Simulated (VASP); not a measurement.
A VASP 6.6.1 single-point calculation on GeSe

INCAR

```
PREC = Accurate
ENCUT = 520
ISPIN = 2
LCHARG = .FALSE.
NELM = 64
NSW = 0
EDIFF = 1E-6
NBANDS = 17
IBRION = -1
SIGMA = 0.02
LWAVE = .FALSE.
ISMEAR = -1
LREAL = .FALSE.
LASPH = .TRUE.
GGA = 91
MAGMOM = -0.5 0.5
ISIF = 2
```

KPOINTS

```
KPOINTS created by Atomic Simulation Environment
0
Gamma
8 8 8
0 0 0
```

POSCAR

```
Ge Se
 1.0000000000000000
     0.0000000000000000    2.8389994711000002    2.8389994711000002
     2.8389994711000002    0.0000000000000000    2.8389994711000002
     2.8389994711000002    2.8389994711000002    0.0000000000000000
 Ge  Se
   1   1
Cartesian
  0.0000000000000000  0.0000000000000000  0.0000000000000000
  2.8389994711000002  2.8389994711000002  2.8389994711000002
```

The recommended PBE PAW datasets give the neutral cell 20 valence electrons.

Command

```
mpirun -np 1 vasp_std
```

Predict the outcome of this run.

It converged. Results: pressure -0.3 GPa; magnetic moment of the cell 0.00 μB.

OSZICAR

```
N       E                     dE             d eps       ncg     rms          rms(c)
DAV:   1     0.115848660948E+03    0.11585E+03   -0.10303E+04  2172   0.239E+03
DAV:   2     0.587101250285E+01   -0.10998E+03   -0.10622E+03  2173   0.448E+02
DAV:   3    -0.816367360060E+01   -0.14035E+02   -0.13904E+02  2334   0.999E+01
DAV:   4    -0.852600493579E+01   -0.36233E+00   -0.36210E+00  2406   0.162E+01
DAV:   5    -0.853074728053E+01   -0.47423E-02   -0.47421E-02  2425   0.222E+00    0.443E+00
DAV:   6    -0.848490510464E+01    0.45842E-01   -0.33067E-01  2627   0.382E+00    0.222E+00
DAV:   7    -0.849223970766E+01   -0.73346E-02   -0.51217E-02  2382   0.191E+00    0.128E+00
DAV:   8    -0.849510029499E+01   -0.28606E-02   -0.49640E-03  2393   0.706E-01    0.539E-01
DAV:   9    -0.849594827988E+01   -0.84798E-03   -0.13434E-03  2314   0.382E-01    0.116E-01
DAV:  10    -0.849591330228E+01    0.34978E-04   -0.12233E-04  2446   0.872E-02    0.489E-02
DAV:  11    -0.849593092718E+01   -0.17625E-04   -0.32502E-05  2524   0.636E-02    0.182E-02
DAV:  12    -0.849593871942E+01   -0.77922E-05   -0.10409E-05  2222   0.275E-02    0.601E-03
DAV:  13    -0.849593799150E+01    0.72792E-06   -0.12542E-06  1986   0.148E-02
   1 F= -.84959380E+01 E0= -.84957317E+01  d E =-.412559E-03  mag=     0.0000
```

Standard output (part)

```
POSCAR found type information on POSCAR GeSe
 POSCAR found :  2 types and       2 ions
 LDA part: xc-table for (Slater(with rela. corr.)+CA(PZ))
 , standard interpolation
 POSCAR, INCAR and KPOINTS ok, starting setup
 WAVECAR not read
 entering main loop
```

On sound settings PBE gives a gap of 0.03 eV on its mesh and a pressure of -0.4 GPa for the intended cell.

The VASP run behind this (2 atoms in its input) took 56 s of wall time on one MPI rank of Intel Xeon Platinum 8488C. The host was shared with other jobs, which can slow a run.
